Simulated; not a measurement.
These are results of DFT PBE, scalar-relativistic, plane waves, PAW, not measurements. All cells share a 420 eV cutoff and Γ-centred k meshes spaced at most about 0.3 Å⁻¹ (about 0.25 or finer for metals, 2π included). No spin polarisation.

These are static total energies at zero pressure.

Question: Order these relaxed structures of SnP₄ by energy, lowest first, with the energy over the lowest of them.
A.

```cif
data_structure
_symmetry_space_group_name_H-M 'R-3m:H'
_symmetry_Int_Tables_number 166
_cell_length_a 3.2911
_cell_length_b 3.2911
_cell_length_c 37.5343
_cell_angle_alpha 90.000
_cell_angle_beta 90.000
_cell_angle_gamma 120.000
_cell_volume 352.09
loop_
_atom_site_label
_atom_site_type_symbol
_atom_site_symmetry_multiplicity
_atom_site_Wyckoff_symbol
_atom_site_fract_x
_atom_site_fract_y
_atom_site_fract_z
_atom_site_occupancy
Sn1 Sn 3 a 0.00000 0.00000 0.00000 1
P1 P 6 c 0.66667 0.33333 0.07109 1
P2 P 6 c 0.33333 0.66667 0.10426 1
```

B.

```cif
data_structure
_symmetry_space_group_name_H-M 'P-43m'
_symmetry_Int_Tables_number 215
_cell_length_a 5.0893
_cell_length_b 5.0893
_cell_length_c 5.0893
_cell_angle_alpha 90.000
_cell_angle_beta 90.000
_cell_angle_gamma 90.000
_cell_volume 131.81
loop_
_atom_site_label
_atom_site_type_symbol
_atom_site_symmetry_multiplicity
_atom_site_Wyckoff_symbol
_atom_site_fract_x
_atom_site_fract_y
_atom_site_fract_z
_atom_site_occupancy
Sn1 Sn 1 b 0.50000 0.50000 0.50000 1
P1 P 4 e 0.15588 0.15588 0.15588 1
```

Answer: A (0 meV/atom), B (440 meV/atom). Forms: A R-3m; B P-43m. Counting P atoms around Sn (those within 1.25 times the shortest such distance or 1.15 times the sum of covalent radii, 1.27 where that leaves under three; the shortest distance is added where it exceeds 1.18 times the sum of covalent radii): A has Sn 6 from 3.3 Å; B has Sn 4 from 3.0 Å. A holds P–P nets (shortest 2.27 Å); B holds P–P units of three or more atoms (shortest 2.24 Å). Both come from invented guesses. The lowest form computed isn't among them: it has space group P-1 (No. 2), 21.4 Å³/atom and lies 53 meV/atom below the best shown. Even the lowest of the cells shown lies +0.06 eV/atom against the elements.

Weakly bound directions are ill-defined at this level, which has no dispersion term (R-3m), and this can change margins and order among such cells. Cells relaxed within their symmetry can be saddle points. Some types were kept out of the candidates beforehand, so the set may lack a known form.
